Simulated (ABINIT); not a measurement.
# CuO (Pm-3m) in ABINIT: reference runs, part 2 of 2

ABINIT 10.8.3 (patched build). The steps go on from the part before.

## (3) Single point, PBE

File run.py:

```python
import json, os
import numpy as np
from ase.units import GPa
from ase.calculators.abinit import Abinit, AbinitProfile
from ase.io import read

atoms = read('POSCAR')

profile = AbinitProfile(command='mpirun --bind-to none -np 4 abinit', pp_paths=[os.path.abspath('pseudos')])
params = dict(
    pps='pawxml', xc='PBE',
    ecut=707.496,
    pawecutdg=1306.1465,
    pawxcdev=0,
    kptopt=1,
    ngkpt=[10, 10, 10],
    nshiftk=1,
    shiftk=[0.0, 0.0, 0.0],
    ixc=11,
    nband=17,
    occopt=3,
    tsmear=0.05,
    nstep=100,
    tolvrs=1e-09,
    prtwf=0,
    prtden=0,
)

atoms.calc = Abinit(profile=profile, directory='run', **params)
energy = atoms.get_potential_energy()
forces = atoms.get_forces()
stress = atoms.get_stress()
print(f'energy {energy:.6f} eV')
print('forces (eV/A)')
print(np.round(forces, 5))
print('stress (GPa, Voigt, tension positive)', np.round(stress / GPa, 4))
json.dump(dict(energy=energy, forces=forces.tolist(), stress=stress.tolist(), cell=atoms.cell.tolist(), frac=atoms.get_scaled_positions(wrap=False).tolist()), open('results.json', 'w'))
```

File POSCAR:

```
CuO
1.0
    2.5525506100      0.0000000000      0.0000000000
    0.0000000000      2.5525506100      0.0000000000
    0.0000000000      0.0000000000      2.5525506100
Cu O
1 1
Direct
    0.0000000000      0.0000000000      0.0000000000
    0.5000000000      0.5000000000      0.5000000000
```

Potentials or basis: JTH PAW PBE v2.0.

On the command line:

```console
$ python run.py
```

Standard output:

```text
energy -5823.988723 eV
forces (eV/A)
[[-0. -0. -0.]
 [-0. -0. -0.]]
stress (GPa, Voigt, tension positive) [-20.5271 -20.5271 -20.5271   0.       0.       0.    ]
```

abinit.in:

```text
ecut 707.496 eV
ixc 11
kptopt 1
natom 2
nband 17
ngkpt
10 10 10
nshiftk 1
nsppol 1
nstep 100
occopt 3
pawecutdg 1306.1465 eV
pawxcdev 0
prtden 0
prtwf 0
shiftk
0.0 0.0 0.0
tolvrs 1e-09
tsmear 0.05 eV
#Definition of the unit cell
acell
1.00000000000000 1.00000000000000 1.00000000000000 Angstrom
rprim
2.55255061000000 0.00000000000000 0.00000000000000
0.00000000000000 2.55255061000000 0.00000000000000
0.00000000000000 0.00000000000000 2.55255061000000
chkprim 0 # Allow non-primitive cells
#Definition of the atom types
ntypat 2
znucl 8 29
#Enumerate different atomic species
typat
 2 1
pseudos "./pseudos/O.GGA_PBE-JTH.xml,
./pseudos/Cu.GGA_PBE-JTH.xml"
#Definition of the atoms
xcart
0.00000000000000 0.00000000000000 0.00000000000000
2.41181078761899 2.41181078761899 2.41181078761899
chkexit 1 # abinit.exit file in the running directory terminates after the current SCF
```

abinit.abo:

```text
.Version 10.8.3 of ABINIT
 Symmetries : space group Pm -3 m (#221); Bravais cP (primitive cubic)
================================================================================
 Values of the parameters that define the memory need of the present run
     intxc =       0    ionmov =       0      iscf =      17    lmnmax =      18
     lnmax =       6     mgfft =      24  mpssoang =       3    mqgrid =    3001
     natom =       2  nloc_mem =       2    nspden =       1   nspinor =       1
    nsppol =       1      nsym =      48    n1xccc =       1    ntypat =       2
    occopt =       3   xclevel =       2
       mpw =         731          nfft =       13824          nkpt =          56
Pmy_natom=         1
 PAW method is used; the additional fine FFT grid is defined by:
   mgfftf=        32    nfftf =     32768
[... 267 lines left out ...]
================================================================================

 -outvars: echo values of variables after computation  --------
            acell      1.8897261259E+00  1.8897261259E+00  1.8897261259E+00 Bohr
           etotal     -2.1402763759E+02
            fcart     -0.0000000000E+00 -0.0000000000E+00 -0.0000000000E+00
                      -0.0000000000E+00 -0.0000000000E+00 -0.0000000000E+00
            rprim      2.5525506100E+00  0.0000000000E+00  0.0000000000E+00
                       0.0000000000E+00  2.5525506100E+00  0.0000000000E+00
                       0.0000000000E+00  0.0000000000E+00  2.5525506100E+00
           strten     -6.9770120301E-04 -6.9770120301E-04 -6.9770120301E-04
                       0.0000000000E+00  0.0000000000E+00  0.0000000000E+00
           xangst      0.0000000000E+00  0.0000000000E+00  0.0000000000E+00
                       1.2762753050E+00  1.2762753050E+00  1.2762753050E+00
             xred      0.0000000000E+00  0.0000000000E+00  0.0000000000E+00
                       5.0000000000E-01  5.0000000000E-01  5.0000000000E-01
 Calculation completed.
```

What came out:

```yaml
Free_energy: -5823.9887 eV
Pressure: 20.5 GPa
Band_gap_on_the_k_mesh: none (metal or under the smearing width)
Valence_electrons_inside_the_program's_atomic_spheres: Cu 17.29; O 4.46
```

Caveat: so large a pressure means that the cell lies far from this level's equilibrium, or that cutoff or potentials fall short; an odd number of electrons without spin polarisation forces a metal; a magnetic or distorted state may lie lower; the run has no spin polarisation; semilocal functionals often make such compounds metallic where correlation or magnetic order opens a gap, which also shifts bond lengths.

## (4) Single point, PBE (atoms moved at random, drawn with an rms of 0.05 Å)

File run.abi:

```
# Pseudopotentials
pp_dirpath "./"
pseudos "Cu.GGA_PBE-JTH.xml, O.GGA_PBE-JTH.xml"

# Structure
acell 3*1.0
rprim
     4.8236215721     0.0000000000     0.0000000000
     0.0000000000     4.8236215721     0.0000000000
     0.0000000000     0.0000000000     4.8236215721
ntypat 2
znucl 29 8
natom 2
typat 1 2
xred
     0.0128940000     0.0027470000    -0.0036670000
     0.4837610000     0.5022690000     0.5003640000
chkprim 0
chksymtnons 0
tolsym 1.0e-6

# Plane-wave basis
ecut 26.0
pawecutdg 48.0
pawxcdev 0

# k points
kptopt 1
ngkpt 10 10 10
nshiftk 1
shiftk 0.0 0.0 0.0

# Exchange and correlation
ixc 11

# Bands and occupations
nband 17
occopt 3
tsmear 0.00183747

# SCF cycle
nstep 100
tolvrs 1.0e-9

# Output
iomode 3
prtwf 0
prtden 0
prteig 0
prtebands 0
```

Potentials or basis: JTH PAW PBE v2.0.

On the command line:

```console
$ mpirun --bind-to none -np 4 abinit run.abi > log 2>&1
```

run.abo:

```text
.Version 10.8.3 of ABINIT
 Symmetries : space group P1 (#  1); Bravais aP (primitive triclinic)
================================================================================
 Values of the parameters that define the memory need of the present run
     intxc =       0    ionmov =       0      iscf =      17    lmnmax =      18
     lnmax =       6     mgfft =      24  mpssoang =       3    mqgrid =    3001
     natom =       2  nloc_mem =       2    nspden =       1   nspinor =       1
    nsppol =       1      nsym =       1    n1xccc =       1    ntypat =       2
    occopt =       3   xclevel =       2
       mpw =         731          nfft =       13824          nkpt =         504
Pmy_natom=         1
 PAW method is used; the additional fine FFT grid is defined by:
   mgfftf=        32    nfftf =     32768
================================================================================
================================================================================

--------------------------------------------------------------------------------
------------- Echo of variables that govern the present computation ------------
--------------------------------------------------------------------------------
 -outvars: echo values of preprocessed input variables --------
            acell      1.0000000000E+00  1.0000000000E+00  1.0000000000E+00 Bohr
              amu      6.35460000E+01  1.59994000E+01
          chkprim           0
      chksymtnons           0
             ecut      2.60000000E+01 Hartree
                       outvar_i_n : Printing only first  50 k-points.
              ixc          11
                       outvar_i_n : Printing only first  50 k-points.
[... 223 lines left out ...]
'-kT*entropy'       : -8.33012991945940E-04
total_energy_dc     : -2.14027386767555E+02
total_energy_dc_eV  : -5.82398188854990E+03
...

--- !EnergyTermsWithPAWCore
iteration_state     : {dtset: 1, }
comment             : 'Components of total free energy, including PAW core contributions'
Total energy        : -1.73016268347348E+03
Total energy DC     : -1.73016268375524E+03
Total energy (eV)   : -4.70801250483797E+04
Total energy DC (eV): -4.70801250560468E+04
...

 Cartesian components of stress tensor (hartree/bohr^3)
  sigma(1 1)= -7.11377549E-04  sigma(3 2)=  4.03591625E-08
  sigma(2 2)= -7.17112006E-04  sigma(3 1)=  1.22764054E-06
  sigma(3 3)= -7.16962608E-04  sigma(2 1)= -6.96640484E-08

-Cartesian components of stress tensor (GPa)         [Pressure=  2.1040E+01 GPa]
- sigma(1 1)= -2.09294501E+01  sigma(3 2)=  1.18740756E-03
- sigma(2 2)= -2.10981636E+01  sigma(3 1)=  3.61184318E-02
- sigma(3 3)= -2.10937682E+01  sigma(2 1)= -2.04958707E-03

== END DATASET(S) ==============================================================
================================================================================

 -outvars: echo values of variables after computation  --------
            acell      1.0000000000E+00  1.0000000000E+00  1.0000000000E+00 Bohr
           etotal     -2.1402738677E+02
            fcart     -3.4926594233E-03 -7.9001321505E-06  4.8426902739E-04
                       3.4926594233E-03  7.9001321505E-06 -4.8426902739E-04
            rprim      4.8236215721E+00  0.0000000000E+00  0.0000000000E+00
                       0.0000000000E+00  4.8236215721E+00  0.0000000000E+00
                       0.0000000000E+00  0.0000000000E+00  4.8236215721E+00
           strten     -7.1137754920E-04 -7.1711200627E-04 -7.1696260808E-04
                       4.0359162499E-08  1.2276405438E-06 -6.9664048450E-08
           xangst      3.2912587543E-02  7.0118565208E-03 -9.3602030804E-03
                       1.2348244348E+00  1.2820670415E+00  1.2772044325E+00
             xred      1.2894000000E-02  2.7470000000E-03 -3.6670000000E-03
                       4.8376100000E-01  5.0226900000E-01  5.0036400000E-01
 Calculation completed.
```

Results:

```
Free energy                                           : -5823.9819 eV
Pressure                                              : 21.0 GPa
Largest force                                         : 0.181 eV/Å
Band gap on the k mesh                                : none (metal or under the smearing width)
Valence electrons inside the program's atomic spheres : Cu 17.29; O 4.48
```

Forces in eV/Å, atoms in the order of the input:
```
Cu  -0.180  0.000  0.025
O    0.180  0.000 -0.025
```

Caveat: an odd number of electrons without spin polarisation forces a metal; a magnetic or distorted state may lie lower; the run has no spin polarisation; semilocal functionals often make such compounds metallic where correlation or magnetic order opens a gap, which also shifts bond lengths.
